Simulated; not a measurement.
# Two states of EuCl$_{2}$

```
CELL_PARAMETERS angstrom
3.47885 3.47885 0.00000
-3.47885 3.47885 0.00000
0.00000 0.00000 6.95770
ATOMIC_POSITIONS crystal
Eu 0.00000 0.00000 0.00000
Eu 0.50000 0.50000 0.50000
Cl 0.50000 0.00000 0.25000
Cl 0.00000 0.50000 0.75000
Cl 0.50000 0.00000 0.75000
Cl 0.00000 0.50000 0.25000
```

Level: r2SCAN; 500 eV; 5×5×4 Γ-centred mesh; gaussian occupations (width 0.0955 eV); the program, fixed geometry.

State A: Eu1 up, Eu2 down (collinear spin). State B: Eu1 up, Eu2 up (collinear spin).

Task: Compare the two self-consistent states.

Result: They are level within 1 meV an atom.

```json
{"state": "A", "free energy (meV/atom)": "0.7", "largest moment in a small sphere (μB)": "6.91", "net moment (μB/cell)": "0.00", "gap on mesh (eV)": "1.59", "pressure (GPa)": "-0.2", "largest force (eV/Å)": "0.00"}
{"state": "B", "free energy (meV/atom)": "0.0", "largest moment in a small sphere (μB)": "6.91", "net moment (μB/cell)": "14.00", "gap on mesh (eV)": "1.45", "pressure (GPa)": "-0.2", "largest force (eV/Å)": "0.00"}
```

Origin: a known structure type with other elements, at an estimated volume, so it need not be a known compound. Caveats: f shells without a U or exact exchange are poorly placed; an odd or shifted mesh can miss the band edges, so this level's true gap may be smaller.

Of two timed runs behind this (inputs of 6 atoms), the shorter took 39 s of wall time and the longer 52 s, on one thread (processor not recorded). Launch command: `dft run input.yaml --threads 1 --pin off --max-ram 2560MiB --backend cpu --events-out ev --progress --plain --runs-dir out`. The program was a development build.
